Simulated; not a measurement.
All numbers below come from an electronic-structure code, DFT PBE, scalar-relativistic, plane waves, PAW. All cells share a 420 eV cutoff and Γ-centred k meshes spaced about 0.3 Å⁻¹ or finer (0.25 for metals, 2π included). No spin polarisation in the final relaxations.

Temperature and zero-point effects are left out. All come from trial cells, and lower structures may exist.

Question: Order these relaxed structures of Si₃B₄ by energy, lowest first, with the energy over the lowest of them.
1.

```cif
data_structure
_symmetry_space_group_name_H-M 'C2/m'
_symmetry_Int_Tables_number 12
_cell_length_a 8.6035
_cell_length_b 3.1998
_cell_length_c 5.5868
_cell_angle_alpha 90.000
_cell_angle_beta 102.802
_cell_angle_gamma 90.000
_cell_volume 149.98
loop_
_atom_site_label
_atom_site_type_symbol
_atom_site_symmetry_multiplicity
_atom_site_Wyckoff_symbol
_atom_site_fract_x
_atom_site_fract_y
_atom_site_fract_z
_atom_site_occupancy
Si1 Si 4 i 0.82849 0.00000 0.91077 1
Si2 Si 2 d 0.00000 0.50000 0.50000 1
B1 B 4 i 0.56543 0.00000 0.89458 1
B2 B 4 i 0.72261 0.50000 0.45040 1
```

2.

```cif
data_structure
_symmetry_space_group_name_H-M 'R-3m:H'
_symmetry_Int_Tables_number 166
_cell_length_a 2.9752
_cell_length_b 2.9752
_cell_length_c 25.7641
_cell_angle_alpha 90.000
_cell_angle_beta 90.000
_cell_angle_gamma 120.000
_cell_volume 197.50
loop_
_atom_site_label
_atom_site_type_symbol
_atom_site_symmetry_multiplicity
_atom_site_Wyckoff_symbol
_atom_site_fract_x
_atom_site_fract_y
_atom_site_fract_z
_atom_site_occupancy
Si1 Si 3 a 0.00000 0.00000 0.00000 1
Si2 Si 6 c 0.66667 0.33333 0.76490 1
B1 B 6 c 0.33333 0.66667 0.82690 1
B2 B 6 c 0.33333 0.66667 0.94886 1
```

3.

```cif
data_structure
_symmetry_space_group_name_H-M 'P6_3/m'
_symmetry_Int_Tables_number 176
_cell_length_a 7.8186
_cell_length_b 7.8186
_cell_length_c 3.4108
_cell_angle_alpha 90.000
_cell_angle_beta 90.000
_cell_angle_gamma 120.000
_cell_volume 180.57
loop_
_atom_site_label
_atom_site_type_symbol
_atom_site_symmetry_multiplicity
_atom_site_Wyckoff_symbol
_atom_site_fract_x
_atom_site_fract_y
_atom_site_fract_z
_atom_site_occupancy
Si1 Si 6 h 0.65319 0.61733 0.75000 1
B1 B 6 h 0.57171 0.69266 0.25000 1
B2 B 2 c 0.33333 0.66667 0.25000 1
```

Answer: 3 (0 meV/atom), 1 (113 meV/atom), 2 (199 meV/atom). Forms: 3 P6_3/m; 1 C2/m; 2 R-3m. Counting B atoms around Si (those within 1.25 times the shortest such distance or 1.15 times the sum of covalent radii, 1.27 where that leaves under three; a plus sign parts nearer from farther groups; a slash parts the counts of unlike sites): cell 3 has Si 5; cell 1 has Si 3+1/4+4; cell 2 has Si 6/3+3+3. Cell 3 holds B–B units of three or more atoms (shortest 1.77 Å); cell 1 holds Si–Si chains (shortest 2.44 Å) and B–B chains (shortest 1.72 Å); cell 2 holds B–B nets (shortest 1.75 Å). Even the lowest lies +0.31 eV/atom against the elements.

With atoms moved at random, P6_3/m came back. Without a clear test, and held by symmetry: C2/m and R-3m. Some candidate types were left out of the draw beforehand, so a known form may be missing.

Timing: 6 of the runs behind this (inputs of 7 to 14 atoms; 2 unconverged or failed) lasted 36 to 99 s of wall time each (median 71 s), on one thread of Intel Xeon Platinum 8488C (Sapphire Rapids). Launch command: `dft run input.yaml --threads 1 --pin off --max-ram 2560MiB --backend cpu --events-out ev --progress --plain --runs-dir out`. The hosts were shared, so the times are rough. The program was a development build.
